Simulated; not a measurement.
**Charge transition levels of N started on a C site in diamond**

Supercell of 128 atoms (a = 10.052 Å, b = 10.052 Å, c = 10.052 Å, α = 60.00°, β = 60.00°, γ = 60.00°), the single k point (¼, ¼, ¼) without its symmetry partners, the program with PAW and plane waves, without spin–orbit coupling. Each charge state was relaxed with PBEsol; other functionals are single points on PBEsol atoms; where several starts ran, each row takes the lowest. The valence top and gap of the host come from its small cell on a dense mesh, with the band extrema sought between the mesh points, lined up by the mean potential. Energies hold the monopole and alignment terms (assumed dielectric constant 5.7) and put the Fermi level at the host's valence top.

Measured values that the calculation tries to reproduce:

- C: 1.7 eV; substitutional nitrogen N0 donor level below the conduction band; literature value cited from early photoconductivity; thermal donor level, lower than the 2.2 eV optical photoionisation threshold because of lattice relaxation (3D-mapping and manipulation of photocurrent in an optoelectronic diamond device, 2024)

PBEsol (host gap 4.03 eV):

| charge | energy less that of q = +2 (eV) | moment (μB) | nearest atoms to the placed atom or the middle of the vacant sites (Å) |
| --- | --- | --- | --- |
| +2* | 0.000 | 0.3 | C 1.55, C 1.55, C 1.55, C 1.55 |
| +1 | -1.131 | 0 (no spin) | C 1.55, C 1.55, C 1.55, C 1.55 |
| 0 | 1.555 | 1.0 | C 1.47, C 1.47, C 1.47, C 1.99 |
| −1 | 5.149 | 0 (no spin) | C 1.44, C 1.44, C 1.45, C 2.14 |

Problem. Where do the PBEsol transition levels lie? A level (q/q′) is [E(q′) − E(q)]/(q − q′).

Solution. Among the charges computed, from the valence top: (+2/+1) at -1.13 eV (with a starred state), below the gap; (+1/0) at 2.69 eV; (0/−1) at 3.59 eV.

HSE06 (host gap 5.31 eV):

| charge | energy less that of q = +1 (eV) | moment (μB) | nearest atoms to the placed atom or the middle of the vacant sites (Å) |
| --- | --- | --- | --- |
| +1 | 0.000 | 0 (no spin) | C 1.55, C 1.55, C 1.55, C 1.55 |
| 0 | 3.348 | 1.0 | C 1.47, C 1.47, C 1.47, C 1.99 |
| −1 | 7.866 | 0 (no spin) | C 1.44, C 1.44, C 1.45, C 2.14 |

Problem. Where do the HSE06 transition levels lie? A level (q/q′) is [E(q′) − E(q)]/(q − q′).

Solution. Among the charges computed, from the valence top: (+1/0) at 3.35 eV; (0/−1) at 4.52 eV.

r²SCAN (host gap 4.37 eV):

```
charge  energy less that of q = +1 (eV)  moment (μB)  nearest atoms to the placed atom or the middle of the vacant sites (Å)
    +1                            0.000  0 (no spin)                                          C 1.55, C 1.55, C 1.55, C 1.55
    −1                            6.656  0 (no spin)                                          C 1.44, C 1.44, C 1.45, C 2.14
```

Problem. Where do the r²SCAN transition levels lie? A level (q/q′) is [E(q′) − E(q)]/(q − q′).

Solution. Among the charges computed, from the valence top: (+1/−1) at 3.33 eV, across charges that are missing here (it is a level only if those are never the lowest).

Problem. By HSE06 the formation energies against the elements at the valence top are 0.63 eV (q = +1), 3.98 eV (q = 0), 8.50 eV (q = −1). Which of these states is stable with the Fermi level 2.65 eV above the valence top?

Solution. E(q) + q·E_F gives 3.28 eV (q = +1), 3.98 eV (q = 0), 5.85 eV (q = −1), so q = +1 (charges beyond the list could lie lower).

* the charge sits partly or wholly in a band of the host, so this cell can't place a level with this state, and a match or miss with it says little.

A level within a few tenths of an eV of an edge may be shallow, or near the edge only because that functional's gap is too small. A cell of this size at one k point can't place a shallow carrier.

By PBEsol the host's top filled band at this k point lies 0.18 eV below the valence top and its lowest empty band 0.51 eV above the conduction edge. A charge in those bands shifts the levels by as much, and the point-charge term doesn't apply to it.

A level outside the gap means that one of its two charge states isn't stable for a Fermi level in the gap, in this cell.

Against the measurements:

| level of theory | level | counted | calculated (eV) | measured (eV) | miss (eV) | wall time of one state, shared host |
| --- | --- | --- | --- | --- | --- | --- |
| PBEsol | (+1/0) | below this functional's conduction edge | 1.34 | 1.70 | -0.36 | 5.5 s on NVIDIA GB200 (relaxation) |
| HSE06 | (+1/0) | below this functional's conduction edge | 1.96 | 1.70 | 0.26 | 15 s on NVIDIA GB200 |

Temperature, zero-point motion and, unless named, spin–orbit coupling are missing from the calculation, and the cell is finite; a miss isn't the functional's alone. A depth counted from an edge carries the error of the functional's gap, so a match can rest on a cancellation.

Substitutional nitrogen comes out as a deep donor, not a shallow, hydrogen-like one, in line with experiment. N⁺ is isoelectronic with carbon and fits the lattice with four equal nearest distances. The extra electron of the neutral state enters a C–N antibonding orbital, and the centre lowers its energy by stretching one contact to 1.99 Å, well beyond a normal bond. This leaves essentially a lone pair on nitrogen and an unpaired electron largely on the carbon opposite, the familiar picture of the neutral centre. A second electron fills the same orbital and lengthens the contact further, to 2.14 Å.

In both PBEsol and HSE06 the donor level lies below the acceptor level, so electron repulsion outweighs the gain from relaxation and the neutral state keeps a window of stability. The r²SCAN (+1/−1) value is therefore probably not a true transition level. HSE06 deepens the donor because the conduction edge rises more than the level does, both measured from the valence top. Whether a triplet would lie lower for N⁻ remains untested.
